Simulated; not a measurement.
An input:

```yaml
crystal:
  lattice:
    - [-1.9778916001, 1.6228915204, 1.4477297216]
    - [1.6228915204, -1.9778916001, 1.4477297216]
    - [3.5979699741, 3.5979699741, -2.0979130178]
  atoms:
    - { symbol: Ti, position: [0.9584732483, 0.0415267517, 0.0] }
    - { symbol: Ti, position: [0.7915267517, 0.2084732483, 0.5] }
hamiltonian:
  xc: pbe
  pseudopotentials:
    kind: paw
    paw:
      Ti: "pseudopotentials/Ti.paw"
basis:
  ecutwfc: 420
  fft_grid_basis: typed
kpoints:
  mp_grid: { grid: [23, 23, 11], shift: [0, 0, 0] }
magnetization:
  spin_polarized: false
scf:
  occupations: { method: fermi_dirac, width: 0.1 }
```

and its output:

```
Engine: dft, x86_64-unknown-linux-gnu
Pseudopotentials: kind: paw
Pseudopotential: Ti, paw, valence charge 12, recommended cutoff 420 eV (normal) 
Functional definition: PBE
  parameter kappa = 0.804
  parameter beta = 0.06672455060314922
  exchange = pbe_x(kappa = kappa, mu = beta*pi^2/3)
  correlation = pbe_c(beta = beta)
Crystal: 2 atoms, lattice volume = 34.830 Å³
Basis set: ecut = 420 eV, 687 PW (Γ)
Bands: 16, of which v1, the nominal top of the filled ones, is band 12 counted from 1 (11 counted from 0)
Symmetry: 4 space group operations
Space group: C2/c (ITA 15), of the structure as read, at distance tolerance 3.3e-5 Å
k-points: 1524 of 5819
Non-local potential: Ti, projectors of the file, l = 0: 3, l = 1: 2, l = 2: 3, l = 3: 1
PAW form: soft (Blöchl's): semilocal exchange-correlation on the pseudo side does not see the compensation charge
PAW one-centre angular grid: Ti, 590 points (default); XC on 64 Gauss nodes
Initial density: superposition of atomic densities (neutral atoms: chi_scale 0, normalization atom), corrected by the library's trained network
Initial wavefunctions: pseudopotential atomic-orbital guess
Functional: x = pbe(κ = 0.804, μ = 0.2195149727645171), c = pbe(β = 0.06672455060314922)
SCF iter   1: F=—  HF=-4999.370118 eV  |F-HF|=—  |Δ(HF+E_count)|=         —  Δρ=4.17e-3  dr2=2.69e-3  ethr=1.77e-3  ⟨swp⟩=4.3  Hψ=227064  notcnv=0
automatic band count: the SCF goes on with 20 bands, as 16 were too few: the levels above may hold too much charge
SCF iter   2: F=—  HF=-4999.369532 eV  |F-HF|=—  |Δ(HF+E_count)|=   5.85e-4  Δρ=2.20e-3  dr2=8.83e-4  ethr=1.12e-5  ⟨swp⟩=1.0  Hψ=42672  notcnv=0
SCF iter   3: F=—  HF=-4999.369713 eV  |F-HF|=—  |Δ(HF+E_count)|=   1.81e-4  Δρ=2.49e-4  dr2=9.58e-6  ethr=3.68e-6  ⟨swp⟩=2.3  Hψ=39907  notcnv=0
SCF iter   4: F=—  HF=-4999.369717 eV  |F-HF|=—  |Δ(HF+E_count)|=   4.18e-6  Δρ=5.63e-5  dr2=7.99e-7  ethr=3.99e-8  ⟨swp⟩=2.5  Hψ=51619  notcnv=0
iter 5 did not close the SCF: its close was put off for the readings that it lacked (scf_convergence_deferred on its scf_iter line)
SCF iter   5: F=-4999.369717 eV  HF=-4999.369717 eV  |F-HF|=3.96e-9  |Δ(HF+E_count)|=   2.70e-8  Δρ=5.83e-6  dr2=5.10e-9  ethr=3.33e-9  ⟨swp⟩=3.0  Hψ=56002  notcnv=0
SCF iter   6: F=-4999.369717 eV  HF=-4999.369717 eV  |F-HF|=4.55e-12  |Δ(HF+E_count)|=   4.39e-9  Δρ=3.60e-7  dr2=2.46e-11  ethr=2.12e-11  ⟨swp⟩=1.0  Hψ=72454  notcnv=0
SCF 1 converged in 6 iterations: F = -4999.369717 eV  dr2 = 2.46e-11
SCF converged after 6 iterations
Free energy (F): -4999.369717 eV
Harris-Foulkes:  -4999.369717 eV  (|F-HF|=4.55e-12)
Internal energy: -4999.292860 eV  (E = F + TS)
E sigma→0 (E₀):  -4999.331289 eV
Entropy (-TS):   -0.076857 eV (-38.429 meV/atom)
Fermi energy:    13.319734 eV
--- Per-component energies (eV) ---
  E_band       = -315.831227
  E_kinetic    = 544.641332
  E_local      = -1628.763619  (includes V_loc(G=0)·N_el)
  E_nonlocal   = 16.108103
  E_hartree    = 668.843652
  E_xc         = -194.893925
  E_vxc        = -243.817974  (∫ρ·V_xc dr)
  E_paw        = -2095.119365  (= ΣΔE_a)
  E_vpaw       = -341.686418  (= ΣTr[D̂ρ^β])
  E_aug_tail   = 0.000233  (compensation charges beyond the density's cutoff)
  E_ewald      = -2310.109270
  E_smearing   = -0.076857  (= −TS)
  E_closure    = 0.000000  (closes the sum)
  Σ components = -4999.369717   (vs F -4999.369717, Δ=0.00e0)
```

The run behind this (2 atoms in its input) took 86 s on one thread (processor not recorded). The program was a development build.
